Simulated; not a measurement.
# MgCl2: a single-point run

Aim: a sound single-point run of MgCl2. The structure is shown as the input types it. The cell is built on a prototype (fluorite) and needn't be the phase found in nature.

Computed with an electronic-structure code (density functional or hybrid calculation with the settings of its input, plane waves (as first typed), unless a step's input says otherwise).

4 further runs of the same task are left out: 2 for a known fault of the program, 2 that didn't finish.

### 1 The structure to begin with

It takes space group Fm-3m (No. 225, cubic). Conventional cell: a = 6.333 Å, b = 6.333 Å, c = 6.333 Å, α = 90.00°, β = 90.00°, γ = 90.00°. Around Mg (site symmetry m-3m) lie 8 Cl at 2.74 Å. Cl (site symmetry -43m) has 4 Mg at 2.74 Å as nearest neighbours.

Structure file:

```
Mg Cl
1.0
     0.00000    3.16640    3.16640
     3.16640    0.00000    3.16640
     3.16640    3.16640    0.00000
Mg Cl
1 2
Cartesian
  0.0000 0.0000 0.0000
  1.5832 1.5832 1.5832
  4.7496 4.7496 4.7496
```

### 2 The calculation

input.yaml

```yaml
crystal:
  lattice:
    - [0.0, 3.1663960287, 3.1663960287]
    - [3.1663960287, 0.0, 3.1663960287]
    - [3.1663960287, 3.1663960287, 0.0]
  atoms:
    - { symbol: Mg, position: [0.0, 0.0, 0.0] }
    - { symbol: Cl, position: [0.25, 0.25, 0.25] }
    - { symbol: Cl, position: [0.75, 0.75, 0.75] }
kpoints:
  mp_grid: { grid: [6, 6, 6] }
hamiltonian:
  xc: pbe
scf:
  occupations: { method: fixed }
  n_extra_bands: 4
  max_iter: 94
output:
  forces: true
  stress: true
  eigenvalues: true
basis:
  ecutwfc: 160
```

Command:

```
dft run input.yaml --threads 4 --pin off --max-ram 3686MiB --backend cpu --events-out ev --progress --plain --runs-dir out
```

Q: Will this input give a usable result? If not, why, and what should change?

The run converged and reported no error, with warnings (cutoff below recommended). Its log warns: «basis.ecutwfc = 160 eV is below the records' recommended 420 eV ...»

The suspect setting: basis.ecutwfc is 160. The basis cutoff is far too low: the plane waves can't represent the orbitals near the cores. The potentials' recommended cutoff is 420 eV.

The test: delete basis.ecutwfc (the default then holds).

Of two timed runs behind this (inputs of 3 atoms), the shorter needed 0.24 s of wall time and the longer 0.51 s, on 4 threads of Arm Neoverse V1. For example: PBE single point, 0.51 s. The hosts were shared, so the times are rough. The program was a development build.
